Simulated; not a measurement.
## Nb, fcc: geometry optimisation

Level of theory: DFT, PBE, plane waves (420 eV) with PAW, scalar-relativistic.

k-point mesh 13×13×13, Fermi-Dirac smearing 0.1 eV, no spin polarisation. Cell and atoms relax.

Starting structure:

```
Nb
1.0
     0.00000    2.07912    2.07912
     2.07912    0.00000    2.07912
     2.07912    2.07912    0.00000
Nb
1
Direct
  0.00000 0.00000 0.00000
```

Problem. The pressure at the start is 8.0 GPa. By how much does the volume change?

Solution. From 17.98 to 18.80 Å³ per atom, 4.6 %. The final cell has a = 4.221 Å.

Problem. How much energy does the relaxation gain?

Solution. 19.7 meV per atom.

Timing: the PBE relaxation behind this needed 8.4 s of wall time on one thread of Intel Xeon Platinum 8259CL (Skylake/Cascade Lake). The host was shared, and the program was a development build.
